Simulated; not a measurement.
input.yaml

```yaml
crystal:
  lattice:
    - [-1.6607796409, 1.6607796409, 1.6607796409]
    - [1.6607796409, -1.6607796409, 1.6607796409]
    - [1.6607796409, 1.6607796409, -1.6607796409]
  atoms:
    - { symbol: Ge, position: [0.0, 0.0, 0.0] }
hamiltonian:
  xc: pbesol
  pseudopotentials:
    kind: paw
    paw:
      Ge: "pseudopotentials/Ge.paw"
basis:
  ecutwfc: 420
  fft_grid_basis: typed
kpoints:
  mp_grid: { grid: [22, 22, 22], shift: [0, 0, 0] }
magnetization:
  spin_polarized: false
scf:
  occupations: { method: fermi_dirac, width: 0.1 }
```

Terminal output

```
Warning: the record states the generating functional pbe (its physics header spells it `PBE`), which answers neither for hamiltonian.xc's functional nor for the pbesol family's — results may be inconsistent (PPs are generated against a specific XC)
Engine: dft, aarch64-unknown-linux-gnu
Pseudopotentials: kind: paw
Pseudopotential: Ge, paw, valence charge 14, recommended cutoff 420 eV (normal) 
Functional definition: PBEsol
  exchange = pbesol_x
  correlation = pbesol_c
Crystal: 1 atoms, lattice volume = 18.323 Å³
Basis set: ecut = 420 eV, 369 PW (Γ)
Bands: 11, of which v1, the nominal top of the filled ones, is band 7 counted from 1 (6 counted from 0)
Symmetry: 48 space group operations
Space group: Im-3m (ITA 229), of the structure as read, at distance tolerance 2.6e-5 Å
k-points: 328 of 10648
Non-local potential: Ge, projectors of the file, l = 0: 2, l = 1: 2, l = 2: 3, l = 3: 1
PAW form: soft (Blöchl's): semilocal exchange-correlation on the pseudo side does not see the compensation charge
PAW frozen core: Ge, regenerated for the run's functional, and the local potential with it (the file was generated under x = pbe(κ = 0.804, μ = 0.2195149727645171), c = pbe(β = 0.06672455060314922))
PAW one-centre angular grid: Ge, 590 points (default); XC on 64 Gauss nodes
Initial density: superposition of atomic densities (neutral atoms: chi_scale 0, normalization atom), corrected by the library's trained network
Initial wavefunctions: pseudopotential atomic-orbital guess
Functional: x = pbesol(κ = 0.804, μ = 0.12345679012345678), c = pbesol(β = 0.046)
SCF iter   1: F=—  HF=-4253.228438 eV  |F-HF|=—  |Δ(HF+E_count)|=         —  Δρ=1.41e-3  dr2=2.34e-4  ethr=1.77e-3  ⟨swp⟩=5.0  Hψ=19489  notcnv=0
SCF iter   2: F=—  HF=-4253.228034 eV  |F-HF|=—  |Δ(HF+E_count)|=   4.04e-4  Δρ=4.02e-4  dr2=8.58e-6  ethr=1.67e-6  ⟨swp⟩=2.0  Hψ=8528  notcnv=0
SCF iter   3: F=—  HF=-4253.228044 eV  |F-HF|=—  |Δ(HF+E_count)|=   9.95e-6  Δρ=1.99e-4  dr2=1.98e-6  ethr=6.13e-8  ⟨swp⟩=2.0  Hψ=4913  notcnv=0
iter 4 did not close the SCF: its close was put off for the readings that it lacked (scf_convergence_deferred on its scf_iter line)
SCF iter   4: F=-4253.228048 eV  HF=-4253.228048 eV  |F-HF|=1.32e-8  |Δ(HF+E_count)|=   3.85e-6  Δρ=1.30e-5  dr2=1.17e-8  ethr=1.41e-8  ⟨swp⟩=2.0  Hψ=4234  notcnv=0
iter 5 did not close the SCF: its close was put off for the readings that it lacked (scf_convergence_deferred on its scf_iter line)
SCF iter   5: F=-4253.228048 eV  HF=-4253.228048 eV  |F-HF|=6.09e-10  |Δ(HF+E_count)|=   1.42e-8  Δρ=1.46e-6  dr2=3.06e-10  ethr=8.35e-11  ⟨swp⟩=2.3  Hψ=4715  notcnv=0
SCF iter   6: F=-4253.228048 eV  HF=-4253.228048 eV  |F-HF|=0.00e0  |Δ(HF+E_count)|=  2.80e-10  Δρ=8.33e-8  dr2=9.86e-13  ethr=2.19e-12  ⟨swp⟩=1.0  Hψ=10793  notcnv=0
SCF 1 converged in 6 iterations: F = -4253.228048 eV  dr2 = 9.86e-13
SCF converged after 6 iterations
Free energy (F): -4253.228048 eV
Harris-Foulkes:  -4253.228048 eV  (|F-HF|=0.00e0)
Internal energy: -4253.212757 eV  (E = F + TS)
E sigma→0 (E₀):  -4253.220403 eV
Entropy (-TS):   -0.015291 eV (-15.291 meV/atom)
Fermi energy:    11.392925 eV
--- Per-component energies (eV) ---
  E_band       = -108.862552
  E_kinetic    = 110.702204
  E_local      = -2104.667498  (includes V_loc(G=0)·N_el)
  E_nonlocal   = 416.795081
  E_hartree    = 919.961414
  E_xc         = -75.273255
  E_vxc        = -64.995550  (∫ρ·V_xc dr)
  E_paw        = -1975.519672  (= ΣΔE_a)
  E_vpaw       = -306.619795  (= ΣTr[D̂ρ^β])
  E_aug_tail   = 0.000235  (compensation charges beyond the density's cutoff)
  E_ewald      = -1546.129203
  E_core_change = 0.917936  (= ΣΔE_core)
  E_smearing   = -0.015291  (= −TS)
  E_closure    = -0.000000  (closes the sum)
  Σ components = -4253.228048   (vs F -4253.228048, Δ=0.00e0)
```

Cost: the run behind this took 2.5 s (wall time) on 2 threads (processor not recorded). The program was a development build.
